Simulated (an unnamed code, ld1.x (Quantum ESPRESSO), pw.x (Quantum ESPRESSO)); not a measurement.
## Mn (diamond): variants of one TM potential in the solid

```
Element                 : manganese
Generator               : ld1.x (Quantum ESPRESSO) 7.5
Type                    : norm-conserving Troullier–Martins (Kleinman–Bylander form)
Functional              : PBEsol
Relativity              : scalar-relativistic
Frozen core             : [Ne] 3s2
Valence charge          : 13
Reference configuration : 3p6 3d5 4s2 4p0
Partial waves           : 4s (bound): rc 2.80 bohr; 3p (bound): rc 1.35 bohr; 3d (bound): rc 1.65 bohr
Local potential         : all-electron potential smoothed inside 1.80 bohr (lloc = -2)
Core correction         : none
```

Crystal test: diamond Mn in pw.x 7.5, no spin, 9³ k-points, Fermi–Dirac smearing 0.01 Ry, cutoffs set for each file from its atomic test. The reference is all-electron LAPW (unnamed code) with the same functional, mesh and smearing; V0 and B0 come from Birch–Murnaghan fits to the pressures at five volumes. Errors are pseudo minus all-electron; Δ is the rms difference of the E(V) curves that follow from these fits, minima aligned, over ±6 % about the mean V0. Mesh and smearing are coarse, so the numbers serve the comparison and aren't converged zero-temperature values; the lattice is a test structure that the element need not adopt. Spin polarisation and strong correlation are left out, which matters for this element.

All-electron: a0 = 4.884 Å (V0 = 14.56 Å³/atom), B0 = 159.8 GPa.

Base: The largest radius (2.80 bohr) exceeds half the bond length (1.99 bohr), so the spheres overlap, which is one possible source of error among others. This is a poor potential for the solid. Atomic configuration tests: 1 of 7 tests not solved or not reliable.

1 further variants are left out: they gave no file fit for a test, a broken result, the same result as the base, or pressures whose basis-set error rivals the error shown.

A dash in a converged row means that the minimum lies outside the volumes sampled.

| change | cutoffs (Ry) | pw.x | a0 (Å) | a0 error (%) | B0 error (%) | Δ (meV/atom) | mean pressure error (GPa) |
| --- | --- | --- | --- | --- | --- | --- | --- |
| base | 170/680 | converged | – | – | – | – | +7.58 |
| core correction a·sin(br)/r model core inside 1.68 bohr | 170/680 | converged | 4.954 | +1.45 | -6.7 | 21.6 | +7.17 |
| local potential the s channel | 170/680 | converged | – | – | – | – | +33.22 |
| type PAW; waves now 4s (bound): rcut 2.45, rcutus 2.80 bohr; 4s channel at 3.7 Ry: rcut 2.45, rcutus 2.80 bohr; 3p (bound): rcut 1.25, rcutus 1.35 bohr; 4p (bound): rcut 1.25, rcutus 1.35 bohr; 3d (bound): rcut 1.45, rcutus 1.65 bohr; 3d channel at 0.35 Ry: rcut 1.45, rcutus 1.65 bohr; local potential all-electron potential smoothed inside 1.10 bohr (lloc = -1); augmentation BESSEL, radius 1.25 bohr | 75/600 | failed (cdiaghg: S matrix not positive definite) | – | – | – | – | – |

(1) Give the row for: wave 3p (bound): rc 1.35 bohr becomes 3p (bound): rc 1.78 bohr.

## Answers

(1) pw.x: converged; mean pressure error (GPa): +8.08.

Time and hardware: 5 of the runs behind this needed 1.1 to 1.9 s of wall time each (median 1.9 s), on one thread (processor not recorded).
